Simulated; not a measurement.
Theory: DFT PBE, scalar-relativistic, plane waves, PAW. All cells share a 420 eV cutoff and Γ-centred k meshes spaced at most about 0.3 Å⁻¹ (about 0.25 or finer for metals, 2π included). No spin polarisation.

Temperature and zero-point effects are left out.

Problem. Which of these relaxed structures of BeRhS3 is the lowest in energy?
A.

```
Be Rh S
1.0
     5.13762    0.00000    0.00000
    -2.56881    4.44931    0.00000
     0.00000    0.00000    4.26185
Be Rh S
1 1 3
Cartesian
  0.0000 0.0000 2.1309
  0.0000 0.0000 0.0000
  2.5688 0.0000 0.0000
  -1.2844 2.2247 0.0000
  1.2844 2.2247 0.0000
```

B.

```
Be Rh S
1.0
     3.23125    0.00000    0.00000
     0.00000    3.23125    0.00000
     0.00000    0.00000    8.75856
Be Rh S
1 1 3
Direct
  0.00000 0.00000 0.50000
  0.50000 0.50000 0.50000
  0.50000 0.50000 0.24219
  0.50000 0.50000 0.75781
  0.50000 0.50000 0.00000
```

C.

```
Be Rh S
1.0
     4.22333    0.00000    0.00000
     0.00000    4.22333    0.00000
     0.00000    0.00000    4.22333
Be Rh S
1 1 3
Direct
  0.00000 0.00000 0.00000
  0.50000 0.50000 0.50000
  0.50000 0.00000 0.00000
  0.00000 0.50000 0.00000
  0.00000 0.00000 0.50000
```

Solution. B. The next of these, C, lies 158 meV/atom higher. Forms: B P4/mmm; C cubic perovskite type, Pm-3m; A P6/mmm. Counting S atoms around Be and Rh (those within 1.25 times the shortest such distance or 1.15 times the sum of covalent radii; the shortest distance is added where it exceeds 1.18 times the sum of covalent radii): B has Be 8 from 3.2 Å, Rh 2; C has Be 6, Rh 12 from 3.0 Å; A has Be 12 from 3.3 Å, Rh 6. B holds S–S units of three or more atoms (shortest 2.12 Å) (bonds between like non-metal atoms; other contacts aren't counted). All come from invented guesses. Even the lowest of the cells shown lies +0.38 eV/atom against the elements.

In P4/mmm, Pm-3m, P6/mmm an odd number of electrons in the primitive cell allows no gap without spin; a larger cell or a magnetic state could open one. Cells relaxed within their symmetry can be saddle points. Some candidate types were left out of the draw beforehand, so a known form may be missing.
